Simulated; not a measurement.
**Structures of Fe3C: which is lowest?**

Plane-wave DFT with scalar-relativistic PAW potentials, cutoff 420 eV, Γ-centred meshes chosen by cell and gap, Gaussian smearing with energies taken to zero width. Every cell was relaxed (cell and atoms) in a run of its own, within the symmetry of its start. Functional: PBE.

Relaxed structures (starts from databases or built by putting these elements on another compound's sites):
A. Pm-3m, 4 atoms in the computed cell, a = 3.391 Å; sites (symmetry × multiplicity) Fe 4/mm.m × 3, C m-3m × 1; start: built
B. Pm-3n, 8 atoms in the computed cell, a = 4.300 Å; sites (symmetry × multiplicity) Fe -4m.2 × 6, C m-3. × 2; start: built

Rank them by energy. Could pressure change the order?

```tsv
structure	group	E − E(lowest) (meV/atom)	V (Å³/atom)	gap on mesh (eV)
A	Pm-3m	0.0	9.75	0.00
B	Pm-3n	41	9.94	0.00
```

A is lowest, 41 meV/atom under B. The lowest is also the densest of these, so pressure wouldn't bring one of the others in at first order. Other structures may lie lower than all of these, and vibrations aren't counted.

Only parallel moments were tried here. Magnetic cells started from one order each; another order can shift an energy by tens of meV per atom.

Cost: of two timed runs behind this (PBE cell relaxation; inputs of 4 to 8 atoms), the shorter needed 56 s of wall time and the longer 61 s, on one thread of Intel Xeon 6975P-C (Granite Rapids). Launch command: `dft run input.yaml --threads 1 --pin off --max-ram 2560MiB --backend cpu --events-out ev --progress --plain --runs-dir out`. The hosts were shared, and the program was a development build.
